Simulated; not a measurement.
Trial structure of MgZn5Te6, not yet relaxed:

```
CELL_PARAMETERS angstrom
4.12456 0.00000 0.00000
0.00000 4.12456 0.00000
0.00000 0.00000 17.49903
ATOMIC_POSITIONS crystal
Mg 0.00000 0.00000 0.00000
Zn 0.00000 0.00000 0.66667
Zn 0.50000 0.50000 0.83333
Zn 0.50000 0.50000 0.16667
Zn 0.00000 0.00000 0.33333
Zn 0.50000 0.50000 0.50000
Te 0.00000 0.00000 0.83333
Te 0.50000 0.50000 0.00000
Te 0.00000 0.00000 0.16667
Te 0.50000 0.50000 0.33333
Te 0.00000 0.00000 0.50000
Te 0.50000 0.50000 0.66667
```

Theory: DFT PBE, scalar-relativistic, plane waves, PAW. Settings: cutoff 420 eV, Γ-centred mesh 4×4×1 on the computed 12-atom cell, Gaussian smearing of 0.10 eV; no spin polarisation.

Energies over the elements count from the elements' standard structures at the same level, with no fitted energy shifts.

Question: What does a single point on this coarse mesh give?

Answer: The pressure is -0.4 GPa (the mean over three directions, positive in compression), the largest force is 0.24 eV/Å, and the energy is −0.25 eV/atom against the elements. The shortest distance is 2.92 Å.

Question: Is it a good guess?

Answer: A good one: relaxing gains under 0.1 eV/atom (the start's value is from the coarse mesh, so the gain is rough) in 5 ionic steps and ends at −0.27 eV/atom on the finer mesh. The symmetry stays P4/mmm (No. 123). The volume per atom shrinks by 1.1 %, from 24.8 to 24.5 Å³. The shortest distance goes from 2.92 Å (Mg–Te and Zn–Te) to 2.87 Å (Zn–Te). Conventional cell: a = 4.098 Å, c = 17.519 Å. Around Mg lie 6 Te at 2.90–3.00 Å; Zn on a site of symmetry 4mm has 6 Te at 2.88–2.90 Å; around Te on a site of symmetry 4mm lie 5 Zn at 2.88–2.90 Å and 1 Mg at 3.00 Å; 5 more sites not described.

The last run used a 10×10×2 mesh (in the run's order of axes) for its 12-atom cell and Gaussian smearing of 0.10 eV. Spin–orbit coupling, which can matter for Te, is left out. The reference form of Te is held partly by dispersion forces, which this level lacks. The relaxation can't lower the symmetry of the start, and the grade says only how near the guess is to its own end. Symmetry constrained the relaxation, so the result can be a saddle point.

Wall times with 12 atoms in the input, where recorded: PBE single point, 6.5 s; PBE cell relaxation, 4.2 min. They ran on one thread of Intel Xeon 6975P-C (Granite Rapids). Launch command: `dft run input.yaml --threads 1 --pin off --max-ram 2560MiB --backend cpu --events-out ev --progress --plain --runs-dir out`. This isn't a like-for-like benchmark. The hosts were shared with other jobs. The program was a development build.
